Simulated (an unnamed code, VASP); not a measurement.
Zn: VASP beside the unnamed code

Contents of INCAR:

```
SYSTEM = Zn
ALGO = Normal
EDIFF = 1E-7
EDIFFG = -0.01
ENCUT = 600
GGA = RP
IBRION = 2
ISIF = 3
ISMEAR = -1
LASPH = .True.
LCHARG = .False.
LREAL = .False.
LWAVE = .False.
NELM = 100
NSW = 80
PREC = Accurate
SIGMA = 0.1
```

KPOINTS

```
k-points
0
Gamma
  12 12 12
  0 0 0
```

Contents of POSCAR:

```
Zn
1.0
    2.5420818099      0.0000000000      0.0000000000
    0.0000000000      2.5420818099      0.0000000000
    0.0000000000      0.0000000000      2.5420818099
Zn
1
Direct
    0.0000000000      0.0000000000      0.0000000000
```

Input for the unnamed code:

```yaml
crystal:
  lattice:
    - [2.5420818099, 0.0, 0.0]
    - [0.0, 2.5420818099, 0.0]
    - [0.0, 0.0, 2.5420818099]
  atoms:
    - { symbol: Zn, position: [0.0, 0.0, 0.0] }
hamiltonian:
  xc: rpbe
  pseudopotentials:
    kind: paw
    paw:
      Zn: "pseudopotentials/Zn.paw"
basis:
  ecutwfc: 420
  fft_grid_basis: typed
kpoints:
  mp_grid: { grid: [12, 12, 12], shift: [0, 0, 0] }
magnetization:
  spin_polarized: false
scf:
  occupations: { method: fermi_dirac, width: 0.1 }
relax:
  max_steps: 60
  f_tol: 0.01
  cell: {}
```

The cell was built by a generator and needn't be a form met in nature.

Alike in both runs: task relaxation of cell and atoms; functional RPBE; k mesh 12 × 12 × 12; occupations fermi-dirac, width 0.1 eV; no spin polarisation.

|  | VASP | unnamed code |
| --- | --- | --- |
| version | VASP 6.6.1 | unnamed code |
| potentials or method | VASP PAW PBE potentials, release 64 (Zn) | plane waves (420 eV) with PAW, scalar-relativistic |
| plane-wave cutoff (eV) | 600 | 420 |
| valence electrons in the cell | 12 | 12 |

|  | VASP | unnamed code | unnamed code less VASP |
| --- | --- | --- | --- |
| relaxed volume (Å³/atom) | 19.20 | 19.15 | -0.049 |
| relaxed cell length with the largest relative difference (Å) | 2.678 | 2.676 | -0.0023 |
| energy change over the relaxation (meV/atom) | -69 | -66 | +3.4 |

Caveats: the volume moved by over 15 % (VASP); the PAW data sets were made with another functional, which shifts forces and pressure a little (VASP).
